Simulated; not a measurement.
A crystal relaxed with r2SCAN in a plane-wave code has space group P-4m2 (No. 115) and a = 4.055 Å, c = 11.185 Å.

| atom | site | x | y | z |
| --- | --- | --- | --- | --- |
| Xx | 1a | 0.0000 | 0.0000 | 0.0000 |
| Al | 2g | 0.0000 | 0.5000 | 0.9408 |
| Sb | 2f | 0.5000 | 0.5000 | 0.7921 |
| Al | 2g | 0.5000 | 0.0000 | 0.6468 |
| Sb | 1d | 0.0000 | 0.0000 | 0.5000 |

The r2SCAN gap is indirect, 0.17 eV (Γ to X), below the direct gap of 0.45 eV at Γ. With HSE06 the valence top lies at Γ and the conduction bottom at X, 0.39 eV higher; the smallest vertical gap, at Γ, is 0.71 eV. Meshes: r2SCAN 6×6×2, HSE06 4×4×2.

Question: Which element is Xx?
A. As
B. Bi
C. P
D. N

Answer: D. Xx is N: Al4Sb3N as one 8-atom ordering (P-4m2) on the zincblende lattice. N is surrounded by 4 Al at 2.13 Å; Al is surrounded by 2 N at 2.13 Å and 2 Sb at 2.62 Å; Sb is surrounded by 4 Al at 2.60–2.62 Å; Al is surrounded by 4 Sb at 2.60–2.61 Å; Sb is surrounded by 4 Al at 2.61 Å.

These are computed values for a spin-unpolarised cell that may be hypothetical; none is a measurement.

No spin-orbit coupling is included; it can move band edges with weight on the heavy atoms by tenths of an eV.

The meshes of the hybrids are coarse, so their gaps aren't converged to the digits shown.

Timing: 5 timed runs behind this (inputs of 8 atoms) needed 12 s to 2.3 min of wall time each (median 26 s), on 4 threads of AMD EPYC 7R43 (Zen 3). Among them: r2SCAN single point, 12 s; r2SCAN relaxation, 38 s; HSE06 single point, 2.3 min. The times give a sense of scale, and aren't a controlled comparison. The hosts were shared, and the program was a development build.
